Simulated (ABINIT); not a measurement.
Runs of ABINIT 10.8.3 (patched build) on TmN. The structure is cubic, space group Fm-3m (No. 225). Conventional cell: a = 4.809 Å, b = 4.809 Å, c = 4.809 Å, α = 90.00°, β = 90.00°, γ = 90.00°. Around Tm (site symmetry m-3m) lie 6 N at 2.40 Å. Around N (site symmetry m-3m) lie 6 Tm at 2.40 Å. The cell comes from a database or a generator and needn't be the stable form of this composition.

```csv
U,gap on the mesh (eV),moment (μB)
Tm f U = 2 eV,none,1.90
Tm f U = 4 eV,none,1.98
Tm f U = 7 eV,none,(a)
Tm f U = 6 eV,none,1.99
```

Alike in all rows: task single point; level PBEsol+U; potentials or basis JTH PAW PBE v2.0; spin collinear, ferromagnetic start; cell as given; k mesh 7 × 7 × 7; cutoff (eV) 680; smearing gaussian 0.05 eV.

Question: Fill in the values left out.

Answer: (a) 2.02.

Caveats: the magnetic or orbital state may not be the lowest; spin-orbit coupling is left out, which moves the levels of the heavy elements.

A k mesh can miss the band edges, and the runs leave out spin-orbit coupling on Tm.

A gap of «none» marks a metal or a gap under the smearing width.

Runs at the PBE level aren't shown here.

Timing: 4 timed runs behind this (PBEsol+U single point; inputs of 2 atoms) took 2.7 to 4.6 min of wall time each, on one thread of Arm Neoverse V2. Launch command: `abinit run.abi > log 2>&1`. The hosts were shared with other jobs, which can slow a run.
